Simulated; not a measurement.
NiO: the change of pressure and energy less free atoms with volume per atom

Periodic Kohn-Sham DFT of a crystal at fixed atoms; pressure and stress are positive in compression; the energy is the free energy less that of spherical unpolarised free atoms; site moments are those in the method's own spheres, positive along +z. The results are calculated, by an electronic-structure code.

Cell of the first row (space group F-43m, No. 216):
```
cell vectors (Å)
   0.0000     2.2027     2.2027
   2.2027     0.0000     2.2027
   2.2027     2.2027     0.0000
atoms (fractions of the cell vectors)
Ni  0.00000  0.00000  0.00000
O   0.25000  0.25000  0.25000
```

Settings of every row: method all-electron LAPW; functional PBE; relativity scalar; k mesh 14x14x14; filling fermi-dirac; smearing width 0.03 eV; basis error target 0.25 meV/atom; nucleus gaussian.

Atom:
| element | start moment (bohr magneton) |
| --- | --- |
| Ni | 1.5 |
| O | 0 |

Limits: semilocal functional can close the gap of open d or f salts; the cell comes from a prototype or a list of computed structures and needn't be the stable phase; with one magnetic atom in the cell only parallel moments are possible.

| row | volume per atom (Å³) | pressure (GPa) | energy less free atoms (eV/atom) | cell moment (bohr magneton) |
| --- | --- | --- | --- | --- |
| 1 | 10.688 | 8.311 | -6.606 | 1.857 |
| 2 | 10.969 | 3.967 | -6.6167 | 1.91 |
| 3 | 11.25 | 0.145 | -6.6203 | 1.952 |
| 4 | 11.531 | -3.267 | -6.6175 | 1.978 |
| 5 | 11.813 | ? | ? | ? |

Question: what pressure and energy less free atoms should row 5 give?

Worked fit of pressure. Take u = (V_r/V)^(2/3) − 1 with V_r = 11.11 Å³ an atom, which is twice the finite (Eulerian) strain; such expansions in the strain, on which the Birch-Murnaghan equation of state is built, carry the rest volume and the bulk modulus. The shown rows have u = 0.02615, 0.00855, -0.00831, -0.02449. Least squares give pressure = 1.9905 + 227.629 × u + 534 × u² GPa; a straight line predicts inner rows, each left out in turn, worse (root mean square 0.22 against 0.02 GPa). The rows lie off it by 0.003, -0.009, 0.009, -0.003 (root mean square 0.0067 GPa). The pressure vanishes at u = -0.0089, or V = 11.26 Å³ an atom, and there the bulk modulus at fixed shape and fractions is B = −V dP/dV = (2/3)(1 + u) dP/du = 144 GPa. The withheld row has u = -0.04008, so the fit gives 1.9905 + 227.629 × (-0.04008) + 534 × (-0.04008)² = -6.275 GPa.

The calculation gave -6.299 GPa. The fit lies 0.024 GPa (0.16 % of the column's range) above it; its largest miss of a shown row is 0.009 GPa. This row lies beyond the range of the fit.

Worked fit of energy less free atoms. Take u = (V_r/V)^(2/3) − 1 with V_r = 11.11 Å³ an atom, which is twice the finite (Eulerian) strain; such expansions in the strain, on which the Birch-Murnaghan equation of state is built, carry the rest volume and the bulk modulus. The shown rows have u = 0.02615, 0.00855, -0.00831, -0.02449. Least squares give energy less free atoms = −6.61935 + 0.2082 × u + 11.567 × u² eV/atom; a straight line predicts inner rows, each left out in turn, worse (root mean square 0.0047 against 4.8e-05 eV/atom). All shown rows lie on it to the printed digit. Its lowest point lies at u = -0.0090, or V = 11.26 Å³ an atom, and the curvature there gives the bulk modulus at fixed shape and fractions, B = (4/9)(1 + u)² E″(u)/V = 144 GPa. The withheld row has u = -0.04008, so the fit gives −6.61935 + 0.2082 × (-0.04008) + 11.567 × (-0.04008)² = -6.6091 eV/atom.

The calculation gave -6.609 eV/atom. The fit lies 0.0001 eV/atom (0.7 % of the column's range) below it, one unit of the last digit. This row lies beyond the range of the fit.

The other values of row 5: cell moment 1.992 bohr magneton.

Cost: 5 timed runs behind this (inputs of 2 atoms) needed 82 s to 1.8 min of wall time each (median 91 s), on one thread (processor not recorded). The program was a development build.
